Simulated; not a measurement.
## TlCl, a known structure type with other elements, at an estimated volume

```
Tl Cl
1.0
     3.82419    0.00000    0.00000
     0.00000    3.82419    0.00000
     0.00000    0.00000    3.82419
Tl Cl
1 1
Direct
  0.00000 0.00000 0.00000
  0.50000 0.50000 0.50000
```

Method: r2SCAN, no spin polarisation; PAW, plane waves to 500 eV, 7×7×7 Γ-centred mesh, fermi-dirac occupations (width 0.1 eV), atoms fixed.

(1) Is it stable against the elements?

(2) What does the stress say?

(3) What is the band gap?

(4) How is the charge shared?

(5) What do density and ELF say about some of the short contacts?

(6) What is the character of the valence top and the conduction bottom?

Origin: a known structure type with other elements, at an estimated volume, so it need not be a known compound. Caveats: no spin-orbit coupling, which can shift this gap by tenths of an eV; the mesh misses a band edge that the path finds.

Answers

(1) -1.18 eV an atom against the elements' usual phases (free molecules for gases, crystals otherwise, with no correction for O₂ or N₂), so it is bound against them; other compounds may still compete. Relaxing would lower it.

(2) The pressure is 0.3 GPa (compression positive), so with the atoms held at these fractions the cell is close to zero pressure.

(3) The gap is 2.48 eV, direct at the points sampled.

(4) Bader charges in e: Tl +0.73, Cl -0.73. In the mean Tl gives up most and Cl takes most.

(5) Tl–Cl at 3.31 Å: least valence density 0.10 e/Å³ and ELF 0.07 there, a closed-shell (ionic or weak) contact. Tl–Tl at 3.82 Å: least valence density 0.04 e/Å³ and ELF 0.03 there, a closed-shell (ionic or weak) contact. Cl–Cl at 3.82 Å: least valence density 0.04 e/Å³ and ELF 0.02 there, so no covalent bond. Both are smooth PAW fields, read partly inside the augmentation spheres.

(6) Within 0.7 eV of the edges, the states project mainly on Cl p (70 %) and Tl s (27 %) below the gap and on Tl p (82 %) above it.

Run time: the run behind this (2 atoms in its input) needed 10 s on one thread (processor not recorded). The program was a development build.
